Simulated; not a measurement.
Energy, volume and coordination in Na4AlO

Level of theory: DFT PBE, scalar-relativistic, plane waves, PAW. Settings: cutoff 420 eV, Γ-centred meshes spaced at most about 0.3 Å⁻¹, and about 0.25 Å⁻¹ or finer for metals (2π included), Gaussian smearing. No spin polarisation.

These are static total energies at zero pressure. Rows are sorted by volume; energies count from the lowest form computed. Coordination counts Al or Na atoms around O (for each partner element, those within 1.25 times its shortest distance or 1.15 times the sum of covalent radii, where it is the nearest in units of that sum or under 1.3).

```csv
row,form,source,atoms,coordination,V (Å³/atom),gap on mesh (eV),ΔE (meV/atom)
1,P4/mcc,invented,12,O 8,21.8,0,147
2,P2/m,invented,6,O 6,24.0,0,?
3,P4/mbm,invented,12,O 6,24.2,0,174
4,P-3m1,invented,6,O 6,25.2,0,199
5,Immm,invented,6,O 6,25.7,0,0
```

The cell of row 2:

```cif
data_structure
_symmetry_space_group_name_H-M 'P 1'
_symmetry_Int_Tables_number 1
_cell_length_a 5.7570
_cell_length_b 3.3718
_cell_length_c 7.4473
_cell_angle_alpha 90.000
_cell_angle_beta 95.711
_cell_angle_gamma 90.000
_cell_volume 143.85
loop_
_atom_site_label
_atom_site_type_symbol
_atom_site_fract_x
_atom_site_fract_y
_atom_site_fract_z
_atom_site_occupancy
Na1 Na 0.73919 0.00000 0.59940 1
Na2 Na 0.26081 0.00000 0.40060 1
Na3 Na 0.62735 0.50000 0.21777 1
Na4 Na 0.37265 0.50000 0.78223 1
Al1 Al 0.00000 0.00000 0.00000 1
O1 O 0.50000 0.50000 0.50000 1
```

**Question.** Estimate the missing energy, and say where the row ranks.

**Answer.** 148 meV/atom, which puts it level, within the accuracy, with row 1 and below row 3. Counting Al or Na atoms around O, row 2 and the lowest form (row 5) both have O 6.

An observed structure of this formula, if there is one, may be missing.

For metals, differences of a few meV/atom aren't resolved. Cells relaxed within their symmetry can be saddle points. Some candidate types were left out of the draw beforehand, so a known form may be missing.
